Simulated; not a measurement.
# Where the states of CoN lie

```cif
data_structure
_symmetry_space_group_name_H-M 'F-43m'
_symmetry_Int_Tables_number 216
_cell_length_a 4.2478
_cell_length_b 4.2478
_cell_length_c 4.2478
_cell_angle_alpha 90.000
_cell_angle_beta 90.000
_cell_angle_gamma 90.000
_cell_volume 76.65
loop_
_atom_site_label
_atom_site_type_symbol
_atom_site_symmetry_multiplicity
_atom_site_Wyckoff_symbol
_atom_site_fract_x
_atom_site_fract_y
_atom_site_fract_z
_atom_site_occupancy
Co1 Co 4 a 0.00000 0.00000 0.00000 1
N1 N 4 d 0.25000 0.25000 0.75000 1
```

The runs use the primitive cell with vectors (0.000, 2.124, 2.124), (2.124, 0.000, 2.124), (2.124, 2.124, 0.000) Å, to which the k mesh refers.

The structure comes from a relaxation in the same program, started in the zincblende type, and has space group F-43m. Whether it is a known phase or the ground state wasn't checked.

The calculation used DFT, PBE, all-electron LAPW, scalar-relativistic.

Numerical set-up: a Γ-centred 16×16×16 k mesh, Fermi–Dirac smearing of 0.03 eV, basis error target 0.5 meV/atom, spin-polarised from start moments Co1 2 μB (the moments died away, and the run ended non-magnetic).

States per eV and cell, averaged over 0.6 eV, from -7.6 to 6.6 eV, with energies (bin centres) from the Fermi level; empty bins are left out. The partial columns, the largest 4 alone, are projections on Löwdin-orthogonalised atomic shells (those that the program's projection atoms carry: the occupied ones and, for some elements, an empty d or f shell; other empty shells have no column), summed over atoms of an element. Weights on diffuse s and p shells depend on that basis and aren't pure angular character.

```json
{"E (eV)": "-7.4", "total": "0.33", "Co 3d": "0.10", "N 2p": "0.20", "Co 4s": "0.03", "N 2s": "0.00"}
{"E (eV)": "-6.8", "total": "2.77", "Co 3d": "0.67", "N 2p": "1.83", "Co 4s": "0.19", "N 2s": "0.03"}
{"E (eV)": "-6.2", "total": "0.23", "Co 3d": "0.10", "N 2p": "0.12", "Co 4s": "0.01", "N 2s": "0.00"}
{"E (eV)": "-5.6", "total": "3.55", "Co 3d": "1.48", "N 2p": "1.96", "Co 4s": "0.09", "N 2s": "0.00"}
{"E (eV)": "-5.0", "total": "2.46", "Co 3d": "0.91", "N 2p": "1.50", "Co 4s": "0.03", "N 2s": "0.00"}
{"E (eV)": "-4.4", "total": "0.66", "Co 3d": "0.17", "N 2p": "0.48", "Co 4s": "0.00", "N 2s": "0.00"}
{"E (eV)": "-2.6", "total": "1.46", "Co 3d": "1.30", "N 2p": "0.07", "Co 4s": "0.01", "N 2s": "0.02"}
{"E (eV)": "-2.0", "total": "3.62", "Co 3d": "3.50", "N 2p": "0.07", "Co 4s": "0.01", "N 2s": "0.00"}
{"E (eV)": "-1.4", "total": "2.05", "Co 3d": "1.96", "N 2p": "0.05", "Co 4s": "0.01", "N 2s": "0.02"}
{"E (eV)": "-0.8", "total": "1.62", "Co 3d": "1.27", "N 2p": "0.24", "Co 4s": "0.02", "N 2s": "0.04"}
{"E (eV)": "-0.2", "total": "1.47", "Co 3d": "1.07", "N 2p": "0.29", "Co 4s": "0.00", "N 2s": "0.06"}
{"E (eV)": "0.4", "total": "1.58", "Co 3d": "1.03", "N 2p": "0.46", "Co 4s": "0.00", "N 2s": "0.04"}
{"E (eV)": "1.0", "total": "1.90", "Co 3d": "1.13", "N 2p": "0.69", "Co 4s": "0.00", "N 2s": "0.04"}
{"E (eV)": "1.6", "total": "1.61", "Co 3d": "0.86", "N 2p": "0.68", "Co 4s": "0.00", "N 2s": "0.03"}
{"E (eV)": "2.2", "total": "0.91", "Co 3d": "0.46", "N 2p": "0.42", "Co 4s": "0.00", "N 2s": "0.02"}
{"E (eV)": "2.8", "total": "0.45", "Co 3d": "0.21", "N 2p": "0.22", "Co 4s": "0.00", "N 2s": "0.01"}
{"E (eV)": "4.0", "total": "0.01", "Co 3d": "0.00", "N 2p": "0.00", "Co 4s": "0.01", "N 2s": "0.01"}
{"E (eV)": "4.6", "total": "0.05", "Co 3d": "0.00", "N 2p": "0.01", "Co 4s": "0.02", "N 2s": "0.02"}
{"E (eV)": "5.2", "total": "0.08", "Co 3d": "0.00", "N 2p": "0.01", "Co 4s": "0.04", "N 2s": "0.02"}
{"E (eV)": "5.8", "total": "0.13", "Co 3d": "0.00", "N 2p": "0.02", "Co 4s": "0.07", "N 2s": "0.03"}
{"E (eV)": "6.4", "total": "0.19", "Co 3d": "0.00", "N 2p": "0.02", "Co 4s": "0.10", "N 2s": "0.04"}
```

Problem. Which of the resolved shells contributes most within 0.3 eV of the Fermi level?

Solution. Co 3d, with 71 % of all states there; N 2p follows with 23 %.

Problem. Where is the centre of the filled Co 3d states between -14 eV and the top of the filled states?

Solution. -2.70 eV from the Fermi level.

Timing: the run behind this (2 atoms in its input) took 2.2 min on one thread (processor not recorded). The program was a development build.
